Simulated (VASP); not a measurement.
# SnO: training a force field on the fly

SnO, P4/nmm (no. 129), 32 atoms in the cell. PBE, machine-learned force field trained on the fly; PAW potentials Sn, O (PBE set).

## Input

INCAR.step1:
```
PREC = Normal
ENCUT = 450
EDIFF = 1E-5
LREAL = Auto
ALGO = Fast
NELMIN = 4
NELM = 100
ISYM = 0
ISMEAR = 0
SIGMA = 0.05
LWAVE = False
LCHARG = False
IBRION = 0
ISIF = 2
TEBEG = 750
POTIM = 2.0
RANDOM_SEED = 632829 0 0
MDALGO = 1
ANDERSEN_PROB = 0.1
NSW = 80
ML_LMLFF = True
ML_MODE = train
ML_CTIFOR = 1E-6
ML_ICRITERIA = 0
ML_NMDINT = 1
```

INCAR.step2:
```
PREC = Normal
ENCUT = 450
EDIFF = 1E-5
LREAL = Auto
ALGO = Fast
NELMIN = 4
NELM = 100
ISYM = 0
ISMEAR = 0
SIGMA = 0.05
LWAVE = False
LCHARG = False
IBRION = 0
ISIF = 2
TEBEG = 450
POTIM = 2.0
RANDOM_SEED = 47799 0 0
MDALGO = 3
LANGEVIN_GAMMA = 10 10
NSW = 1500
TEEND = 938
ML_LMLFF = True
ML_MODE = train
ML_CTIFOR = 0.02
```

INCAR.step3:
```
PREC = Normal
ENCUT = 450
EDIFF = 1E-5
LREAL = Auto
ALGO = Fast
NELMIN = 4
NELM = 100
ISYM = 0
ISMEAR = 0
SIGMA = 0.05
LWAVE = False
LCHARG = False
ML_LMLFF = True
ML_MODE = refit
```

INCAR.step4:
```
PREC = Normal
ENCUT = 450
ISYM = 0
ISMEAR = 0
SIGMA = 0.05
LWAVE = False
LCHARG = False
ML_LMLFF = True
ML_MODE = run
NWRITE = 2
IBRION = -1
NSW = 0
```

INCAR.step5:
```
PREC = Normal
ENCUT = 450
EDIFF = 1E-5
LREAL = Auto
ALGO = Fast
NELMIN = 4
NELM = 100
ISYM = 0
ISMEAR = 0
SIGMA = 0.05
LWAVE = False
LCHARG = False
```

INCAR.step6:
```
PREC = Normal
ENCUT = 450
ISYM = 0
ISMEAR = 0
SIGMA = 0.05
LWAVE = False
LCHARG = False
ML_LMLFF = True
ML_MODE = run
NWRITE = 0
IBRION = 2
NSW = 300
EDIFFG = -2E-4
ISIF = 2
```

INCAR.step9:
```
PREC = Normal
ENCUT = 450
ISYM = 0
ISMEAR = 0
SIGMA = 0.05
LWAVE = False
LCHARG = False
ML_LMLFF = True
ML_MODE = run
NWRITE = 0
IBRION = 6
NFREE = 2
POTIM = 0.01
NSW = 1
PHON_LMC = True
PHON_NSTRUCT = -1
ISIF = 2
```

KPOINTS:
```
k-points
0
Gamma
  1 1 1
```

POSCAR.step1:
```
SnO
1.0
    7.6273904400      0.0000000000      0.0000000000
    0.0000000000      7.6273904400      0.0000000000
    0.0000000000      0.0000000000      9.7738266000
Sn O
16 16
Direct
    0.2447761900      0.0002847300      0.3777488900
    0.2398567000     -0.0021779400      0.8824269100
    0.2542398700      0.5035913100      0.3849517000
    0.2472316700      0.5050350100      0.8894506700
    0.7485551200      0.0149318100      0.3808872300
    0.7435811000      0.0058727900      0.8762237200
    0.7524246900      0.5055388600      0.3831020600
    0.7510272300      0.5146909800      0.8860032300
   -0.0001734400      0.2498786300      0.1148033300
    0.0088128900      0.2544238300      0.6135186300
    0.0057259600      0.7446483500      0.1065701400
    0.0051235600      0.7512302700      0.6151590800
    0.5011346000      0.2594802900      0.1162171400
    0.4977786500      0.2490933300      0.6218895900
    0.4996910000      0.7497153300      0.1222776800
    0.5013118800      0.7522034000      0.6239320100
   -0.0020749400     -0.0108659800      0.0069456500
    0.0012235500      0.0005559900      0.4966482700
   -0.0020348200      0.4973059700      0.0076060700
    0.0083080600      0.4991738400      0.5019365600
    0.4940620400      0.0032480300      0.0035098700
    0.4945975500     -0.0099626400      0.5013075200
    0.5085565200      0.5014851100      0.0086258700
    0.4942986900      0.4855962300      0.4960171700
    0.2498709000      0.2486184600      0.0148435000
    0.2475925100      0.2527527400      0.4933282800
    0.2601542500      0.7426944800      0.0111600400
    0.2508950500      0.7479095200      0.5039571000
    0.7419393200      0.2468458700     -0.0086248000
    0.7356790900      0.2439703000      0.5046559500
    0.7495664500      0.7525183300     -0.0022293800
    0.7431226900      0.7384459900      0.5058254900
```

Commands (each step's output is kept before the next begins):
```
cat potpaw_PBE.64/Sn/POTCAR potpaw_PBE.64/O/POTCAR > POTCAR
cp INCAR.step1 INCAR
cp POSCAR.step1 POSCAR
mpirun -np 4 vasp_gam > vasp.out
cp ML_ABN ../ML_AB
cp CONTCAR POSCAR
cp ../ML_AB ML_AB
cp INCAR.step2 INCAR
mpirun -np 4 vasp_gam > vasp.out
cp ML_ABN ../ML_AB
cp CONTCAR POSCAR
cp ../ML_AB ML_AB
cp INCAR.step3 INCAR
mpirun -np 4 vasp_gam > vasp.out
cp ML_FFN ../ML_FF
cp ../ML_FF ML_FF
rm ML_AB
cp INCAR.step4 INCAR
mpirun -np 4 vasp_gam > vasp.out
cp INCAR.step5 INCAR
mpirun -np 4 vasp_gam > vasp.out
cp INCAR.step6 INCAR
cp POSCAR.step1 POSCAR
mpirun -np 4 vasp_gam > vasp.out
cp CONTCAR ../POSCAR.min
cp CONTCAR POSCAR
cp INCAR.step5 INCAR
mpirun -np 4 vasp_gam > vasp.out
cp INCAR.step4 INCAR
mpirun -np 4 vasp_gam > vasp.out
cp INCAR.step9 INCAR
mpirun -np 4 vasp_gam > vasp.out
cp DYNMATFULL ../DYNMATFULL
```

## Result

- Force error of the fit (eV/Å): 0.068
- Energy error of the fit (eV/atom): 0.0013
- DFT steps: 195

The training runs are MD at 450 to 938 K, 3.2 ps in all.

Between the last frame of the training run and the structure relaxed on the force field, the force field gives 3.574 eV and DFT 3.402 eV.

So the force field is off by 0.17 eV there.

ML_LOGFILE.step1:
```
# STATUS This line describes the overall status of each step.
# STATUS
# STATUS nstep ..... MD time step or input structure counter
# STATUS state ..... One-word description of step action
# STATUS             - "accurate"  (1) : Errors are low, force field is used
# STATUS             - "threshold" (2) : Errors exceeded threshold, structure is sampled from ab initio
# STATUS             - "learning"  (3) : Stored configurations are used for training force field
# STATUS             - "critical"  (4) : Errors are high, ab initio sampling and learning is enforced
# STATUS             - "predict"   (5) : Force field is used in prediction mode only, no error checking
# STATUS             - "predfast"  (6) : Prediction mode only, no error checking, no error estimates
# STATUS             - "interval"  (7) : Errors exceeded threshold, but too close to last sampling (ML_NMDINT)
# STATUS is ........ Integer representation of above one-word description (integer in parenthesis)
# STATUS doabin .... Perform ab initio calculation (T/F)
# STATUS iff ....... Force field available (T/F, False after startup hints to possible convergence problems)
[... 34 lines left out ...]
BEEF                   77   1.05825889E-05   3.70655877E-02   1.64296561E-02   1.00000000E-06   5.64243089E-01   3.71559715E-01
BEEF                   78   1.04605878E-05   3.65526449E-02   1.60548322E-02   1.00000000E-06   5.47299478E-01   3.59598969E-01
BEEF                   79   1.04367793E-05   3.70577388E-02   1.60204713E-02   1.00000000E-06   5.36845175E-01   3.52488048E-01
BEEF                   80   1.03764305E-05   3.82669634E-02   1.60303468E-02   1.00000000E-06   5.32087865E-01   3.47455126E-01
ERR                    77   8.53106832E-04   5.92247324E-02   1.40373340E+00
ERR                    78   8.22165054E-04   5.91565286E-02   1.33902867E+00
ERR                    79   7.89315825E-04   5.88990425E-02   1.33620891E+00
ERR                    80   7.88928490E-04   5.86909515E-02   1.32367866E+00
```

ML_LOGFILE.step2:
```
# STATUS This line describes the overall status of each step.
# STATUS
# STATUS nstep ..... MD time step or input structure counter
# STATUS state ..... One-word description of step action
# STATUS             - "accurate"  (1) : Errors are low, force field is used
# STATUS             - "threshold" (2) : Errors exceeded threshold, structure is sampled from ab initio
# STATUS             - "learning"  (3) : Stored configurations are used for training force field
# STATUS             - "critical"  (4) : Errors are high, ab initio sampling and learning is enforced
# STATUS             - "predict"   (5) : Force field is used in prediction mode only, no error checking
# STATUS             - "predfast"  (6) : Prediction mode only, no error checking, no error estimates
# STATUS             - "interval"  (7) : Errors exceeded threshold, but too close to last sampling (ML_NMDINT)
# STATUS is ........ Integer representation of above one-word description (integer in parenthesis)
# STATUS doabin .... Perform ab initio calculation (T/F)
# STATUS iff ....... Force field available (T/F, False after startup hints to possible convergence problems)
[... 34 lines left out ...]
BEEF                 1497   1.85179342E-05   6.39805821E-02   2.64959562E-02   6.10443902E-02   9.36140170E-01   6.85571556E-01
BEEF                 1498   1.84082855E-05   6.32891839E-02   2.64448531E-02   6.10443902E-02   9.44372279E-01   6.93219980E-01
BEEF                 1499   1.81505017E-05   6.28950623E-02   2.63136939E-02   6.10443902E-02   9.51923288E-01   7.00678240E-01
BEEF                 1500   1.69181174E-05   5.83406674E-02   2.51892606E-02   6.22225131E-02   9.05991503E-01   6.64812832E-01
ERR                  1373   1.49038709E-03   7.42202639E-02   1.54172673E+00
ERR                  1470   1.47169155E-03   7.47480110E-02   1.53820114E+00
ERR                  1484   1.45397268E-03   7.50816459E-02   1.53931732E+00
ERR                  1500   1.45605939E-03   7.52521862E-02   1.53913802E+00
```

ML_LOGFILE.step3:
```
# STATUS This line describes the overall status of each step.
# STATUS
# STATUS nstep ..... MD time step or input structure counter
# STATUS state ..... One-word description of step action
# STATUS             - "accurate"  (1) : Errors are low, force field is used
# STATUS             - "threshold" (2) : Errors exceeded threshold, structure is sampled from ab initio
# STATUS             - "learning"  (3) : Stored configurations are used for training force field
# STATUS             - "critical"  (4) : Errors are high, ab initio sampling and learning is enforced
# STATUS             - "predict"   (5) : Force field is used in prediction mode only, no error checking
# STATUS             - "predfast"  (6) : Prediction mode only, no error checking, no error estimates
# STATUS             - "interval"  (7) : Errors exceeded threshold, but too close to last sampling (ML_NMDINT)
# STATUS is ........ Integer representation of above one-word description (integer in parenthesis)
# STATUS doabin .... Perform ab initio calculation (T/F)
# STATUS iff ....... Force field available (T/F, False after startup hints to possible convergence problems)
[... 19 lines left out ...]
# BEEF bee_max_stress ... Bayesian error estimate of stresses (max) (kB)
# BEEF bee_ave_stress ... Bayesian error estimate of stresses (average) (kB)
# BEEF              nstep       bee_energy    bee_max_force    bee_ave_force        threshold   bee_max_stress   bee_ave_stress
# BEEF                  2                3                4                5                6                7                8
# SPRSC This line shows the results of sparsification regarding the number
# SPRSC of reference structures and local reference configurations.
# SPRSC
STATUS                  0  learning  3      T      F         0         0
STATUS                  1  accurate  1      F      T         1         1
SPRSC                   0       194       194 Sn       721       721 O        811       811
ERR                     0   1.34822317E-03   6.79091416E-02   1.24409239E+00
```

VASP 6.6.1 took 1625 s on 4 cores (Intel Xeon Platinum 8259CL @ 2.50GHz (Skylake/Cascade Lake)), a shared host.
